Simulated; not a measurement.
These are results of an electronic-structure code, DFT PBE, scalar-relativistic, plane waves, PAW, and for the lanthanide a 4f-in-core norm-conserving potential, not measurements. Cutoff 770 eV, Γ-centred meshes of about 0.25 Å⁻¹ or finer for metals and 0.3 Å⁻¹ for insulators (2π included), Gaussian smearing. No spin polarisation.

This relaxed RbEr₃ cell comes from a structure search over trial cells.

```
CELL_PARAMETERS angstrom
3.61712 0.00000 0.00000
-1.80856 3.13252 0.00000
0.00000 0.00000 12.91481
ATOMIC_POSITIONS crystal
Rb 0.00000 0.00000 0.00000
Er 0.00000 0.00000 0.50000
Er 0.66667 0.33333 0.29068
Er 0.66667 0.33333 0.70932
```

Task: Is this structure dynamically stable?

Result: As far as tested, yes. The phonons on a 2×2×1 q mesh of the computed 4-atom cell show no imaginary mode. (Phonon run: 12×12×4 k mesh, Gaussian smearing of 0.10 eV.) After random moves of the atoms it relaxes back. The optical modes at Γ run from 16 to 115 cm⁻¹. Rb has 6 Rb at 3.62 Å and 6 Er at 4.30 Å; around Er on a site of symmetry -6m2 lie 12 Er at 3.42–3.62 Å; around Er on a site of symmetry 3m lie 9 Er at 3.42–3.62 Å and 3 Rb at 4.30 Å.

Phonons of metals hang on the k mesh and the smearing.

The lanthanide is trivalent by construction, without f bands, f moments or other valences.

Wall times, where recorded: PBE cell relaxation (4 atoms), 3.2 min on one thread; PBE phonon run, 12 min on 3 threads. They ran on Arm Neoverse V1. Each time covers all that its run computed. The hosts were shared, so the times are rough. The program was a development build.
